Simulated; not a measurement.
# MoS2/WS2: band offsets and transmission through a thin layer, part 4 of 5

Aim: the band alignment of MoS2/WS2 and what a thin layer of the second crystal passes. The lead is MoS2 2H layers and the layer set into it WS2 2H layers, on a common net of side 3.17 Å (+0.0 % and +0.0 % against typed lattice constants near PBE's). Layer spacings come from each crystal relaxed along the normal on that net, and the joins take the mean spacing. The first steps treat the bulk crystals alone.

PBE+D3(BJ) DFT, plane waves, PAW files (the session's first sound run).

So far. Step 8 (T(E) of the stack, stack MoS2 24 / WS2 18, barrier …): At the listed wavevectors the lead's channels close after -0.43 eV and open again at +0.37 eV (grid energies). At +0.57 eV, 0.2 eV over the upper of these grid energies, the mean transmission is 0.022, and at -0.63 eV it is 0.48. In the worse lead the potential repeats within 0.1 meV, which the program lets pass.

## (10) T(E) of the stack, stack MoS2 24 / WS2 30, barrier thickness 60.62 Å

Level of this step: PBE DFT, plane waves, PAW files; ballistic transmission by layer matching, the first crystal as both leads.

System of this step: MoS2 (24) / WS2 (30). The cell holds 54 atoms: 36 S, 8 Mo and 10 W. Cell: a = 3.170 Å, b = 3.170 Å, c = 108.883 Å, α = 90.0°, β = 90.0°, γ = 120.0°. Regions: 0: MoS2, 24 atoms (16 S and 8 Mo); 1: WS2, 30 atoms (20 S and 10 W). The structure's axis is c.

A thicker layer on the same net, with the same lead.

input.yaml

```yaml
crystal:
  lattice:
    - [3.17, 0.0, 0.0]
    - [-1.585, 2.74530053, 0.0]
    - [0.0, 0.0, 108.8828587562]
  atoms:
    - { symbol: S, position: [0.3333333333, 0.6666666667, 0.0] }
    - { symbol: Mo, position: [0.0, 0.0, 0.0143168047] }
    - { symbol: S, position: [0.3333333333, 0.6666666667, 0.0286336095] }
    - { symbol: S, position: [0.0, 0.0, 0.0554046623] }
    - { symbol: Mo, position: [0.3333333333, 0.6666666667, 0.0697214671] }
    - { symbol: S, position: [0.0, 0.0, 0.0840382718] }
    - { symbol: S, position: [0.3333333333, 0.6666666667, 0.1108093246] }
    - { symbol: Mo, position: [0.0, 0.0, 0.1251261294] }
    - { symbol: S, position: [0.3333333333, 0.6666666667, 0.1394429341] }
    - { symbol: S, position: [0.0, 0.0, 0.1662139869] }
    - { symbol: Mo, position: [0.3333333333, 0.6666666667, 0.1805307917] }
    - { symbol: S, position: [0.0, 0.0, 0.1948475964] }
    - { symbol: S, position: [0.3333333333, 0.6666666667, 0.2216186493] }
    - { symbol: Mo, position: [0.0, 0.0, 0.235935454] }
    - { symbol: S, position: [0.3333333333, 0.6666666667, 0.2502522588] }
    - { symbol: S, position: [0.0, 0.0, 0.2770233116] }
    - { symbol: Mo, position: [0.3333333333, 0.6666666667, 0.2913401163] }
    - { symbol: S, position: [0.0, 0.0, 0.3056569211] }
    - { symbol: S, position: [0.3333333333, 0.6666666667, 0.3324279739] }
    - { symbol: Mo, position: [0.0, 0.0, 0.3467447786] }
    - { symbol: S, position: [0.3333333333, 0.6666666667, 0.3610615834] }
    - { symbol: S, position: [0.0, 0.0, 0.3878326362] }
    - { symbol: Mo, position: [0.3333333333, 0.6666666667, 0.402149441] }
    - { symbol: S, position: [0.0, 0.0, 0.4164662457] }
    - { symbol: S, position: [0.3333333333, 0.6666666667, 0.4432798335] }
    - { symbol: W, position: [0.0, 0.0, 0.4576899072] }
    - { symbol: S, position: [0.3333333333, 0.6666666667, 0.4720999809] }
    - { symbol: S, position: [0.0, 0.0, 0.4989561036] }
    - { symbol: W, position: [0.3333333333, 0.6666666667, 0.5133661773] }
    - { symbol: S, position: [0.0, 0.0, 0.5277762511] }
    - { symbol: S, position: [0.3333333333, 0.6666666667, 0.5546323738] }
    - { symbol: W, position: [0.0, 0.0, 0.5690424475] }
    - { symbol: S, position: [0.3333333333, 0.6666666667, 0.5834525212] }
    - { symbol: S, position: [0.0, 0.0, 0.6103086439] }
    - { symbol: W, position: [0.3333333333, 0.6666666667, 0.6247187176] }
    - { symbol: S, position: [0.0, 0.0, 0.6391287913] }
    - { symbol: S, position: [0.3333333333, 0.6666666667, 0.6659849141] }
    - { symbol: W, position: [0.0, 0.0, 0.6803949878] }
    - { symbol: S, position: [0.3333333333, 0.6666666667, 0.6948050615] }
    - { symbol: S, position: [0.0, 0.0, 0.7216611842] }
    - { symbol: W, position: [0.3333333333, 0.6666666667, 0.7360712579] }
    - { symbol: S, position: [0.0, 0.0, 0.7504813316] }
    - { symbol: S, position: [0.3333333333, 0.6666666667, 0.7773374544] }
    - { symbol: W, position: [0.0, 0.0, 0.7917475281] }
    - { symbol: S, position: [0.3333333333, 0.6666666667, 0.8061576018] }
    - { symbol: S, position: [0.0, 0.0, 0.8330137245] }
    - { symbol: W, position: [0.3333333333, 0.6666666667, 0.8474237982] }
    - { symbol: S, position: [0.0, 0.0, 0.8618338719] }
    - { symbol: S, position: [0.3333333333, 0.6666666667, 0.8886899946] }
    - { symbol: W, position: [0.0, 0.0, 0.9031000684] }
    - { symbol: S, position: [0.3333333333, 0.6666666667, 0.9175101421] }
    - { symbol: S, position: [0.0, 0.0, 0.9443662648] }
    - { symbol: W, position: [0.3333333333, 0.6666666667, 0.9587763385] }
    - { symbol: S, position: [0.0, 0.0, 0.9731864122] }
kpoints:
  mp_grid: { grid: [12, 12, 1] }
scf:
  occupations: { method: fermi_dirac, width: 0.02585 }
  max_iter: 120
hamiltonian:
  xc: pbe
output:
  eigenvalues: true
  dos: { projected: true, e_range: [-5, 7], de: 0.05 }
  transmission:
    leads: [[9, 15]]
    kpoints: [[0.0, 0.0], [0.1771, 0.1771]]
    e_range: [-1.88, 2.42]
    de: 0.05
  write_potential: true
  write_density: true
  volumetric_format: npy
checkpoint:
  write: b30.run
  compress: false
  write_wavefunctions: false
```

Started as:

```bash
$ dft run input.yaml --threads 8 --pin off --max-ram 20480MiB --backend cpu --events-out ev --progress --plain --runs-dir out
```

Numbers of over 12 decimals in the logs are rounded to 6 here.

Output:

```text
[...]
Crystal: 54 atoms, lattice volume = 947.564 Å³
Basis set: ecut = 420 eV, 18459 PW (Γ)
Bands: 288, of which v1, the nominal top of the filled ones, is band 234 counted from 1 (233 counted from 0)
Symmetry: 12 space group operations
[...]
k-points: 19 of 144
[...]
k-point 18: bands = [... 230 lower, 11.0520, 11.0820, 11.1064, 11.1224, 12.5386, 12.5386, 12.5389, 12.5389, ... 50 higher]
--- Transmission ---
  basis      : 85 plane waves across, 157 finite elements along
  points     : 2, as listed
[...]
channels       : 0.000000e0 a spin
[...]
slowest decay  : 0.1880 /Å at (0.1771, 0.1771)
  junction   : crystal 0 to crystal 0, 28.71 to 125.52 Å
    transmission   : 0.000000e0 a spin
[...]
[key lines of the parts left out:]
SCF converged after 10 iterations
Free energy (F): -176015.613361 eV
Fermi energy:    12.051779 eV
```

Elapsed: 81 s, on 8 threads of Intel Xeon at 2.70GHz, shared host; peak memory 11 GiB; 10 min of CPU time.

One spin. Transmission, mean over the listed wavevectors against energy, zero at the Fermi level:

| energy (eV) | transmission, mean over the listed wavevectors |
| --- | --- |
| -1.88 | 0.443 |
| -1.73 | 0.143 |
| -1.58 | 0 |
| -1.43 | 0.298 |
| -1.28 | 0.407 |
| -1.13 | 0.500 |
| -0.98 | 0.460 |
| -0.93 | 0.498 |
| -0.83 | 0.446 |
| -0.73 | 0.493 |
| -0.68 | 0.435 |
| -0.53 | 0.378 |
| -0.38 | 0 |
| -0.23 | 0 |
| -0.08 | 0 |
| 0.02 | 0 |
| 0.07 | 0 |
| 0.22 | 0 |
| 0.32 | 0 |
| 0.47 | 3.1e-6 |
| 0.62 | 0.211 |
| 0.77 | 0.446 |
| 0.87 | 0.491 |
| 0.92 | 0.423 |
| 0.97 | 0.494 |
| 1.07 | 0.405 |
| 1.22 | 0.00200 |
| 1.37 | 0 |
| 1.52 | 0 |
| 1.67 | 0 |
| 1.82 | 0.0946 |
| 1.97 | 7.5e-9 |
| 2.12 | 0 |
| 2.27 | 0 |
| 2.42 | 0 |

At the listed wavevectors the lead's channels close after -0.48 eV and open again at +0.37 eV (grid energies). At +0.57 eV, 0.2 eV over the upper of these grid energies, the mean transmission is 0.0097, and at -0.68 eV it is 0.44. In the worse lead the potential repeats within 0.1 meV, which the program lets pass.

## (11) Comparing the runs

Times are for 8 threads of Intel Xeon at 2.70GHz, shared host. Results by setting:

```csv
no.,barrier thickness (Å),potential step in the lower lead (meV),time,memory (GiB)
1,12.12,0,20 s,3.9
2,24.24,0,29 s,5.3
3,36.37,0.1,48 s,6.9
4,48.49,0.1,56 s,8.9
5,60.62,0.1,81 s,11
```

The runs together. The transmission, mean over the listed wavevectors by energy, zero at the Fermi level:

```
energy (eV)   12.12    24.24    36.37   48.49    60.62
     -1.780   0.460    0.376    0.301   0.250    0.219
     -1.580       0        0        0       0        0
     -1.380   0.417    0.320    0.300   0.363    0.481
     -1.180   0.430    0.434    0.499   0.424    0.457
     -0.980   0.441    0.499    0.447   0.489    0.460
     -0.780   0.466    0.445    0.472   0.500    0.477
     -0.580   0.500    0.499    0.494   0.482    0.463
     -0.380       0        0        0       0        0
     -0.180       0        0        0       0        0
      0.020       0        0        0       0        0
      0.220       0        0        0       0        0
      0.420  0.0479  0.00229   1.0e-4  4.7e-6   2.2e-7
      0.620   0.228    0.160    0.336   0.374    0.211
      0.820   0.425    0.409    0.472   0.493    0.431
      0.970   0.498    0.496    0.495   0.494    0.494
      1.020   0.499    0.490    0.473   0.451    0.428
      1.220       0  0.00192  0.00238  0.0240  0.00200
      1.320  0.0254    0.500   0.0985   0.384    0.118
      1.420       0        0        0       0        0
      1.620       0        0        0       0        0
      1.820   0.306   0.0197    0.184  0.0970   0.0946
      1.920    1.01   0.0802   0.0274  0.0677   0.0882
      2.020       0        0        0       0        0
      2.220       0        0        0       0        0
      2.420       0        0        0       0        0
```

## (12) Band offsets

This step: Band offsets by the line-up of averaged potentials, PBE DFT, plane waves, PAW files.

The middles of both crystals in the thickest stack are taken as bulk-like. The averaged potential there ties each bulk run's band edges to one scale.

align.yaml

```yaml
offset:
  left:
    bulk: { run: MoS2.run }
    window: [13.072, 29.161]
    period: 12.0652
  right: { bulk: { run: WS2.run }, window: [65.44, 85.646], period: 12.1244 }
  interface: { run: b30.run, axis: 3 }
```

Started as:

```bash
$ dft align-bands align.yaml -- --threads 8 --pin off
```

Output:

```text
valence offset +0.130 eV, conduction offset +0.251 eV (right less left)
  left: levels by pbe on the potential of pbe; from 13.07 to 29.16 Å its average varies by 0.0001 eV and climbs by -0.0001; the bulk's density to 0.00 %
  right: levels by pbe on the potential of pbe; from 65.44 to 85.65 Å its average varies by 0.0001 eV and climbs by -0.0000; the bulk's density to 0.00 %
  line-up +0.0292 eV
```

It took 12 s on 8 threads.

This step gave:

```yaml
valence_band_offset: 0.1301 eV
conduction_band_offset: 0.2514 eV
line_up_of_the_mean_potentials: 0.02916 eV
climb_of_the_potential_across_the_left_window: -5.83e-5 eV
climb_of_the_potential_across_the_right_window: -6.95e-6 eV
```

The valence offset is +0.13 eV. Inside the windows the averaged potential varies by 1.0e-4 eV at most, within the program's limit of 0.03 eV. By hand: the valence edge lies +6.387 eV from the mean potential in the first crystal and +6.488 eV in the second, and the means differ by +0.029 eV across the join, so the offset is (+6.488) − (+6.387) + (+0.029) = +0.130 eV.

## (13) The alignment as a diagram

This step: Band alignment, PBE DFT, plane waves, PAW files.

No new run: the edges on one scale.

The band alignment (eV, zero at the valence edge of the left side):

```
            conduction bottom  valence top
MoS2 (PBE)               0.76         0.00
 WS2 (PBE)               1.01         0.13
```

## (14) Relaxation

This step: PBE+D3(BJ) DFT, plane waves, PAW files.

The stack is relaxed at a fixed cell, since the spacings at the joins were only estimated. The total length stays as laid. The atoms in the middle of the lead are held.

input.yaml, as its differences from that of step 10:

```diff
@@ -63,3 +63,3 @@
 scf:
-  occupations: { method: fermi_dirac, width: 0.02585 }
+  occupations: { method: fixed }
   max_iter: 120
@@ -67,16 +67,9 @@
   xc: pbe
+  dispersion: d3bj
 output:
-  eigenvalues: true
-  dos: { projected: true, e_range: [-5, 7], de: 0.05 }
-  transmission:
-    leads: [[9, 15]]
-    kpoints: [[0.0, 0.0], [0.1771, 0.1771]]
-    e_range: [-1.88, 2.42]
-    de: 0.05
-  write_potential: true
-  write_density: true
-  volumetric_format: npy
-checkpoint:
-  write: b30.run
-  compress: false
-  write_wavefunctions: false
+  eigenvalues: false
+  forces: true
+relax:
+  f_tol: 0.03
+  max_steps: 40
+  constraints: [{ sites: [6, 7, 8, 9, 10, 11, 12, 13, 14, 15, 16, 17] }]
```

Started as:

```bash
$ dft run input.yaml --threads 8 --pin off --max-ram 20480MiB --backend cpu --events-out ev --progress --plain --runs-dir out
```

Output:

```text
settings of this run that can trade accuracy for cost: output.eigenvalues: false. Do not mix this run's numbers with those of runs without the same settings; the input reference describes each key
[...]
Crystal: 54 atoms, lattice volume = 947.564 Å³
Basis set: ecut = 420 eV, 18459 PW (Γ), exchange–correlation on 48×48×1458 points (8 copies of the dense FFT grid, shifted against one another)
Bands: 288, of which v1, the nominal top of the filled ones, is band 234 counted from 1 (233 counted from 0)
Symmetry: 12 space group operations
[...]
k-points: 19 of 144
[...]
SCF iter   1: F=—  HF=-176038.843869 eV  |F-HF|=—  |Δ(HF+E_count)|=         —  Δρ=5.31e-3  dr2=1.19e-1  ethr=1.77e-3  ⟨swp⟩=5.0  Hψ=18315  notcnv=0  defer=753
[...]
SCF iter   7: F=-176038.936425 eV  HF=-176038.936430 eV  |F-HF|=5.00e-6  |Δ(HF+E_count)|=   4.77e-6  Δρ=1.81e-5  dr2=7.75e-6  ethr=4.81e-9  ⟨swp⟩=4.2  Hψ=15990  notcnv=0
SCF 1 converged in 7 iterations: F = -176038.936425 eV  dr2 = 7.75e-6
[...]
relax step   1: F+E_penalty+E_count = -176038.93642545 eV  Δ(F+E_penalty+E_count) = +0.000e0 eV  max|allowed force component| = 4.667e-3 eV/Å  Δτ_max = 0.0000 Å  (7 SCF iters, dr2 threshold 2.25e-5 eV, accepted)
[...]
SCF iter   5: F=-176038.936430 eV  HF=-176038.936430 eV  |F-HF|=4.74e-8  |Δ(HF+E_count)|=   2.72e-8  Δρ=1.22e-6  dr2=5.51e-8  ethr=2.14e-11  ⟨swp⟩=4.1  Hψ=16189  notcnv=0
SCF 2 converged in 5 iterations: F = -176038.936430 eV  dr2 = 5.51e-8
[...]
relax step   2: F+E_penalty+E_count = -176038.93643001 eV  Δ(F+E_penalty+E_count) = -4.558e-6 eV  max|allowed force component| = 4.264e-3 eV/Å  Δτ_max = 0.0000 Å  (5 SCF iters, accepted)
SCF converged after 5 iterations
Free energy (F): -176038.936430 eV
[...]
Internal energy: -176038.936430 eV  (E = F + TS)
E sigma→0 (E₀):  -176038.936430 eV
Fermi energy:    11.737962 eV
[...]
--- Forces (eV/Å), atoms counted from 1 ---
  atom   1  S      0.00000000     0.00000000     0.00272438
  atom   2  Mo     0.00000000     0.00000000    -0.00310603
  atom   3  S      0.00000000     0.00000000     0.00048211
  atom   4  S      0.00000000    -0.00000000    -0.00093574
  atom   5  Mo    -0.00000000    -0.00000000    -0.00014000
  atom   6  S      0.00000000    -0.00000000     0.00085577
  atom   7  S      0.00000000     0.00000000    -0.00087364
  atom   8  Mo    -0.00000000     0.00000000    -0.00003600
  atom   9  S      0.00000000     0.00000000     0.00086914
  atom  10  S     -0.00000000    -0.00000000    -0.00087139
  atom  11  Mo    -0.00000000    -0.00000000    -0.00001016
  atom  12  S      0.00000000    -0.00000000     0.00087131
  atom  13  S      0.00000000     0.00000000    -0.00087131
  atom  14  Mo     0.00000000     0.00000000     0.00001016
  atom  15  S     -0.00000000     0.00000000     0.00087139
  atom  16  S      0.00000000    -0.00000000    -0.00086914
  atom  17  Mo    -0.00000000    -0.00000000     0.00003600
  atom  18  S      0.00000000    -0.00000000     0.00087364
  atom  19  S      0.00000000     0.00000000    -0.00085577
  atom  20  Mo    -0.00000000     0.00000000     0.00014000
  atom  21  S     -0.00000000     0.00000000     0.00093574
  atom  22  S      0.00000000    -0.00000000    -0.00048211
  atom  23  Mo    -0.00000000    -0.00000000     0.00310603
  atom  24  S      0.00000000    -0.00000000    -0.00272438
  atom  25  S      0.00000000     0.00000000    -0.00426409
  atom  26  W      0.00000000    -0.00000000     0.00257811
  atom  27  S      0.00000000     0.00000000     0.00183479
  atom  28  S     -0.00000000    -0.00000000    -0.00104526
  atom  29  W      0.00000000     0.00000000     0.00011287
  atom  30  S     -0.00000000    -0.00000000     0.00113292
  atom  31  S      0.00000000     0.00000000    -0.00110959
  atom  32  W      0.00000000    -0.00000000     0.00001627
  atom  33  S      0.00000000     0.00000000     0.00112036
  atom  34  S     -0.00000000    -0.00000000    -0.00111401
  atom  35  W      0.00000000     0.00000000     0.00000418
  atom  36  S      0.00000000    -0.00000000     0.00111973
  atom  37  S      0.00000000     0.00000000    -0.00111584
  atom  38  W     -0.00000000    -0.00000000     0.00000120
  atom  39  S     -0.00000000     0.00000000     0.00111803
  atom  40  S      0.00000000    -0.00000000    -0.00111803
  atom  41  W     -0.00000000     0.00000000    -0.00000120
  atom  42  S      0.00000000    -0.00000000     0.00111584
  atom  43  S     -0.00000000     0.00000000    -0.00111973
  atom  44  W      0.00000000    -0.00000000    -0.00000418
  atom  45  S      0.00000000     0.00000000     0.00111401
  atom  46  S      0.00000000    -0.00000000    -0.00112036
  atom  47  W      0.00000000     0.00000000    -0.00001627
  atom  48  S      0.00000000    -0.00000000     0.00110959
  atom  49  S      0.00000000     0.00000000    -0.00113292
  atom  50  W      0.00000000    -0.00000000    -0.00011287
  atom  51  S     -0.00000000     0.00000000     0.00104526
  atom  52  S      0.00000000    -0.00000000    -0.00183479
  atom  53  W      0.00000000     0.00000000    -0.00257811
  atom  54  S      0.00000000    -0.00000000     0.00426409
  max |Σ_I F_I| component: 2.66e-17 eV/Å
--- Relaxed structure (2 steps of the walk, 2 accepted, 0 SCFs on fresh bases) ---
  F+E_penalty+E_count = -176038.93643001 eV   max|allowed force component| = 4.264e-3 eV/Å
  atoms:
    - { symbol: S, position: [0.333333, 0.666667, 0.0] }
    - { symbol: Mo, position: [9.25185853962003e-18, -5.08852219630634e-17, 0.0143168047] }
    - { symbol: S, position: [0.333333, 0.666667, 0.0286336095] }
    - { symbol: S, position: [9.25185853962003e-18, -5.08852219630634e-17, 0.0554046623] }
    - { symbol: Mo, position: [0.333333, 0.666667, 0.0697214671] }
    - { symbol: S, position: [9.25185853962003e-18, -5.08852219630634e-17, 0.0840382718] }
    - { symbol: S, position: [0.333333, 0.666667, 0.1108093246] }
[...]
- { symbol: S, position: [0.333333, 0.666667, 0.1394429341] }
    - { symbol: S, position: [9.25185853962003e-18, -5.08852219630634e-17, 0.1662139869] }
    - { symbol: Mo, position: [0.333333, 0.666667, 0.1805307917] }
    - { symbol: S, position: [9.25185853962003e-18, -5.08852219630634e-17, 0.1948475964] }
    - { symbol: S, position: [0.333333, 0.666667, 0.2216186493] }
    - { symbol: Mo, position: [9.25185853962003e-18, -5.08852219630634e-17, 0.235935454] }
    - { symbol: S, position: [0.333333, 0.666667, 0.2502522588] }
    - { symbol: S, position: [9.25185853962003e-18, -5.08852219630634e-17, 0.2770233116] }
    - { symbol: Mo, position: [0.333333, 0.666667, 0.2913401163] }
    - { symbol: S, position: [9.25185853962003e-18, -5.08852219630634e-17, 0.3056569211] }
    - { symbol: S, position: [0.333333, 0.666667, 0.332428] }
[...]
- { symbol: S, position: [0.333333, 0.666667, 0.3610615834] }
    - { symbol: S, position: [9.25185853962003e-18, -5.08852219630634e-17, 0.3878326362] }
    - { symbol: Mo, position: [0.333333, 0.666667, 0.402149441] }
    - { symbol: S, position: [9.25185853962003e-18, -5.08852219630634e-17, 0.416466] }
    - { symbol: S, position: [0.333333, 0.666667, 0.4432798335] }
    - { symbol: W, position: [9.25185853962003e-18, -5.08852219630634e-17, 0.4576899072] }
    - { symbol: S, position: [0.333333, 0.666667, 0.4720999809] }
    - { symbol: S, position: [9.25185853962003e-18, -5.08852219630634e-17, 0.4989561036] }
    - { symbol: W, position: [0.333333, 0.666667, 0.5133661773] }
    - { symbol: S, position: [9.25185853962003e-18, -5.08852219630634e-17, 0.5277762511] }
    - { symbol: S, position: [0.333333, 0.666667, 0.5546323738] }
    - { symbol: W, position: [9.25185853962003e-18, -5.08852219630634e-17, 0.5690424475] }
    - { symbol: S, position: [0.333333, 0.666667, 0.5834525212] }
    - { symbol: S, position: [9.25185853962003e-18, -5.08852219630634e-17, 0.6103086439] }
    - { symbol: W, position: [0.333333, 0.666667, 0.6247187176] }
    - { symbol: S, position: [9.25185853962003e-18, -5.08852219630634e-17, 0.6391287913] }
    - { symbol: S, position: [0.333333, 0.666667, 0.665985] }
    - { symbol: W, position: [9.25185853962003e-18, -5.08852219630634e-17, 0.680395] }
    - { symbol: S, position: [0.333333, 0.666667, 0.6948050615] }
    - { symbol: S, position: [9.25185853962003e-18, -5.08852219630634e-17, 0.7216611842] }
    - { symbol: W, position: [0.333333, 0.666667, 0.7360712579] }
    - { symbol: S, position: [9.25185853962003e-18, -5.08852219630634e-17, 0.7504813316] }
    - { symbol: S, position: [0.333333, 0.666667, 0.777337] }
    - { symbol: W, position: [9.25185853962003e-18, -5.08852219630634e-17, 0.7917475281] }
    - { symbol: S, position: [0.333333, 0.666667, 0.8061576018] }
    - { symbol: S, position: [9.25185853962003e-18, -5.08852219630634e-17, 0.8330137245] }
    - { symbol: W, position: [0.333333, 0.666667, 0.8474237982] }
    - { symbol: S, position: [9.25185853962003e-18, -5.08852219630634e-17, 0.8618338719] }
    - { symbol: S, position: [0.333333, 0.666667, 0.888690] }
    - { symbol: W, position: [9.25185853962003e-18, -5.08852219630634e-17, 0.9031000684] }
    - { symbol: S, position: [0.333333, 0.666667, 0.9175101421] }
    - { symbol: S, position: [9.25185853962003e-18, -5.08852219630634e-17, 0.9443662648] }
    - { symbol: W, position: [0.333333, 0.666667, 0.9587763385] }
    - { symbol: S, position: [9.25185853962003e-18, -5.08852219630634e-17, 0.9731864122] }
[...]
```

Elapsed: 78 s, on 8 threads; peak memory 11 GiB.

No atom moved by 0.005 Å in the relaxation.

This step gave:

- free energy: -176038.9364 eV
- Fermi energy: 11.74 eV

The largest force component on a free atom ends at 0.0043 eV/Å.

[end of part 4 of 5]

[Logs are printed without paths, hosts, clocks, repeated set-up lines and the standing remarks that a program may print on its own settings, such as how far it seeks lower states.]

[Hosts, paths, dates, database ids (printed as entryN), source tags and the programs' standing remarks are cut or masked in the printed files.]
